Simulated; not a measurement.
Ga2AsP as one 4-atom ordering (R3m) on the zincblende lattice at its r2SCAN geometry. The base run uses PBE on a modest mesh; each further run changes one setting, sensibly or not. Doubtful ones may also carry a cap on iterations. All numbers are computed, and spin polarisation is off unless an edit sets a moment.

Base input:
```yaml
crystal:
  lattice:
    - [1.9649260703, 1.1344505956, 6.4199613415]
    - [-1.9649260703, 1.1344505956, 6.4199613415]
    - [0.0, -2.2689011913, 6.4199613415]
  atoms:
    - { symbol: P, position: [-5.05146e-05, -5.05146e-05, -5.05146e-05] }
    - { symbol: As, position: [0.5001237222, 0.5001237222, 0.5001237222] }
    - { symbol: Ga, position: [0.6273892173, 0.6273892173, 0.6273892173] }
    - { symbol: Ga, position: [0.1225375751, 0.1225375751, 0.1225375751] }
kpoints:
  mp_grid: { grid: [6, 6, 6] }
hamiltonian:
  xc: pbe
scf:
  occupations: { method: fixed }
  n_extra_bands: 5
output:
  forces: true
  stress: true
  eigenvalues: true
```

Base results:
```
Basis set: ecut = 420 eV, 1701 PW (Γ), FFT grids on a1−a3, a2−a3, a3
Symmetry: 6 space group operations
Space group: R3m (ITA 160)
k-points: 32 of 216 (time reversal used)
SCF converged after 7 iterations
Free energy (F): -13179.332142 eV
Fermi energy:    7.722893 eV
--- Forces (eV/Å), atoms counted from 1 ---
  atom   1  P       0.00000      0.00000    -0.01949
  atom   2  As      0.00000      0.00000      0.02247
  atom   3  Ga      0.00000      0.00000      0.04271
  atom   4  Ga      0.00000      0.00000    -0.04570
--- Stress (GPa, compression-positive) ---
        2.683869       0.000000       0.000000
        0.000000       2.683869       0.000000
        0.000000       0.000000       2.552774
  P = ⅓ Tr σ = 2.6402 GPa (26.402 kbar)
```
The gap over this mesh is 0.994 eV.

Command: `dft run input.yaml --threads 4 --pin off --max-ram 3686MiB --backend cpu --events-out ev --progress --plain --runs-dir out`. It took 3.7 s on 4 threads of Arm Neoverse N1 (shared host); peak host memory 0.39 GiB.

One of the further runs printed
```
SCF converged after 7 iterations
Free energy (F): -13179.336754 eV
Fermi energy:    7.722344 eV
--- Forces (eV/Å), atoms counted from 1 ---
  atom   1  P       0.00000      0.00000    -0.01950
  atom   2  As      0.00000      0.00000      0.02251
  atom   3  Ga      0.00000      0.00000      0.04305
  atom   4  Ga      0.00000      0.00000    -0.04606
--- Stress (GPa, compression-positive) ---
        2.682763       0.000000       0.000000
        0.000000       2.682763       0.000000
        0.000000       0.000000       2.551845
  P = ⅓ Tr σ = 2.6391 GPa (26.391 kbar)
```

Task: Which setting had been changed?
A. kpoints.mp_grid.shift: [0, 0, 0.5]
B. accuracy: high
C. basis.ecutwfc: 750
D. kpoints.mp_grid.grid: [4, 4, 4]

Result: C. 3995 plane waves in place of 1701. The free energy moves by -1.2 meV an atom, the mean stress by 0.00 GPa and the gap on the mesh by +0.001 eV (to 0.995). The base cutoff was converged to that degree.

Task: The input is altered as follows. How does the run end?
```yaml
hamiltonian:
  dispersion: d4
```

Result: The free energy moves by -415 meV an atom, the mean stress by -3.13 GPa and the gap on the mesh by 0.000 eV (to 0.994). D4, pair terms with charge-dependent coefficients and a three-body term, adds to energy, forces and stress after the SCF and leaves the bands alone.
```
SCF converged after 7 iterations
Free energy (F): -13180.993315 eV
Fermi energy:    7.722893 eV
--- Forces (eV/Å), atoms counted from 1 ---
  atom   1  P       0.00000      0.00000    -0.01863
  atom   2  As      0.00000      0.00000      0.02219
  atom   3  Ga      0.00000      0.00000      0.04319
  atom   4  Ga      0.00000      0.00000    -0.04676
--- Stress (GPa, compression-positive) ---
       -0.442458       0.000000       0.000000
        0.000000      -0.442458       0.000000
        0.000000       0.000000      -0.582194
  P = ⅓ Tr σ = -0.4890 GPa (-4.890 kbar)
```

Task: The input is altered as follows. How does the run end?
```yaml
scf:
  occupations: { method: gaussian, width: 0.5 }
```

Result: Energy, stress and gap stay within 1 meV an atom, 0.1 GPa and 0.005 eV of the base. The term −TS is -1.5 meV an atom.

Task: What happens with this change?
```yaml
scf:
  mixing: { beta: 0.05 }
  max_iter: 59
```

Result: It converges in 10 iterations against the base's 7. This key steers the way to the solution, not the solution: the results stay as they were.

Task: What happens with this change?
```yaml
crystal:
  symmetry: { detect: false }
```

Result: It converges in 7 iterations, as the base does, on 112 k points in place of 32. This key steers the way to the solution, not the solution: the results stay as they were.

Task: These lines are set or replaced. What follows?
```yaml
scf:
  mixing: { beta: 0.005 }
  max_iter: 58
```

Result: It converges in 12 iterations against the base's 7. The result is the base's, as it should be for a key that only affects how the solution is found.

Task: Predict the outcome of this edit.
```yaml
scf:
  occupations: { method: tetrahedron }
```

Result: Energy, stress and gap stay within 1 meV an atom, 0.1 GPa and 0.005 eV of the base.

Task: These lines are set or replaced. What follows?
```yaml
scf:
  occupations: { method: cold, width: 0.001 }
```

Result: Energy, stress and gap stay within 1 meV an atom, 0.1 GPa and 0.005 eV of the base. The width is small against the gap, so it doesn't matter.

Spin-orbit coupling is left out.
